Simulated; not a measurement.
**A relaxed cell of Li$_{6}$Cd$_{3}$N against its rivals**

Atoms and cell were relaxed at zero pressure (17.8 % in volume from the start). The relaxed cell:

```
Cd N Li
1.0
     0.00000    4.47043    4.47043
     4.47043    0.00000    4.47043
     4.47043    4.47043    0.00000
Cd N Li
3 1 6
Direct
  0.00000 0.00000 0.00000
  0.25000 0.25000 0.25000
  0.75000 0.75000 0.75000
  0.50000 0.50000 0.50000
  0.70883 0.29117 0.70883
  0.70883 0.29117 0.29117
  0.29117 0.70883 0.29117
  0.29117 0.70883 0.70883
  0.70883 0.70883 0.29117
  0.29117 0.29117 0.70883
```

Space group Fm-3m (No. 225); conventional cell a = 8.941 Å, b = 8.941 Å, c = 8.941 Å, α = 90.00°, β = 90.00°, γ = 90.00°.

Computed with plane-wave PAW DFT: r2SCAN, 500 eV cutoff, 6×6×6 Γ-centred mesh, fermi-dirac occupations of width 0.050 eV. Spin: none; no U, no spin-orbit coupling.

Q: What is its formation energy?

A: -0.171 eV an atom at 0 K against the elements' lowest computed crystals and the free molecules of gases, with no empirical correction.

Q: Is it stable against splitting into other phases?

A: Among the phases that we computed and relaxed alike, the lowest mixture with other formulas is 60 % LiCd + 40 % Li$_{3}$N (shares of atoms). The cell lies 161 meV an atom above it, so it would gain by splitting into them.

The start was: a known structure type with other elements put in, at an estimated volume. An invented cell need not be a known compound.

Caveats: an odd electron count without spin, so a state with a moment may lie lower; differences under 20 meV an atom lie within the error of meshes and cutoff; the relaxation keeps the start's symmetry, so a distorted cell may lie lower; a metal without spin among anions, where moments or a distortion may lower the energy.

Cost: the run behind this (10 atoms in its input) took 1.8 min of wall time on 2 threads of Arm Neoverse V1, with a peak memory of 1 GiB. Launch command: `dft run input.yaml --threads 2 --pin off --max-ram 2560MiB --backend cpu --events-out ev --progress --plain --runs-dir out`. The host was shared, so the time is rough. The program was a development build.
